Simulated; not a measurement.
Rocksalt CsI, relaxed with r2SCAN, was run under altered settings. All numbers are computed, without spin polarisation but where a row says otherwise.

```
CELL_PARAMETERS angstrom
0.00000 3.89321 3.89321
3.89321 0.00000 3.89321
3.89321 3.89321 0.00000
ATOMIC_POSITIONS crystal
Cs 0.00000 0.00000 0.00000
I 0.50000 0.50000 0.50000
```

The base run's other keys:
```yaml
kpoints:
  mp_grid: { grid: [4, 4, 4] }
hamiltonian:
  xc: hse06
scf:
  occupations: { method: fixed }
  n_extra_bands: 4
```

It takes 10 iterations with 2277 plane waves at 420 eV and 8 k points, and leaves a mean stress of +0.11 GPa. The gap over this mesh is 4.886 eV.

Outcomes, with energy and stress as changes against the base:
```tsv
setting	outcome	ΔF (meV/atom)	Δ mean stress (GPa)	gap on the mesh (eV)	iterations
PBE hybrid, exx coeff 0.05, unscreened	converged	–	+0.1	4.253	9
hamiltonian.xc: pbe0	converged	–	0.0	5.588	10
scf.max_iter: 1	not converged	–	–	–	1
scf.n_bands: 12	refused	–	–	–	–
```
A dash marks a value that wasn't obtained or can't be compared. Stress is positive in compression.

- PBE hybrid, exx coeff 0.05, unscreened. That is 5 % exact exchange, at all ranges, against HSE06's 25 % screened at 0.208 1/Å. The mean stress moves by +0.1 GPa and the gap on the mesh by -0.634 eV (to 4.253). Totals of different functionals aren't comparable.
- hamiltonian.xc: pbe0. The mean stress moves by 0.0 GPa and the gap on the mesh by +0.702 eV (to 5.588). It's another functional on the same cell, so totals aren't comparable.
- scf.max_iter: 1. The run did not converge. It stopped after 1 iteration; the base needs 10. Nothing that it printed is a property of the solid. Error: did not converge after 1 iteration: dr2 = 2.33e-4 (threshold 1.00e-7), under the density mixer `msr1`, which `scf.mixing.algorithm: auto` chose by the deck's other keys (type `scf.mixing.algorithm: msr1` to keep it); this SCF is the semilocal warm-up of a hybrid solve, ahead of its exchange loop […]
- scf.n_bands: 12. The program doesn't start. Error: YAML parse error: line 16 column 3: unknown field `n_bands`, expected one of max_iter, algorithm, n_extra_bands, self_checks, convergence, lower_state_search, omitted_lower_state_checks, lower_solution_reach, mixing, occupations, eigensolver, initial_density, exx

Spin-orbit coupling is left out, which matters wherever the heavy atoms make up the band edges.

The program warns that its thresholds are loose for a hybrid's stress.

The meshes of the hybrids are coarse, so their gaps aren't converged to the digits shown.

Time and hardware: 4 of the runs behind this (inputs of 2 atoms; 1 unconverged or failed) lasted 1.3 to 10 s of wall time each, on 4 threads (processor not recorded). For example: HSE06 single point, 10 s. Launch command: `dft run input.yaml --threads 4 --pin off --max-ram 3686MiB --backend cpu --events-out ev --progress --plain --runs-dir out`. The program was a development build.
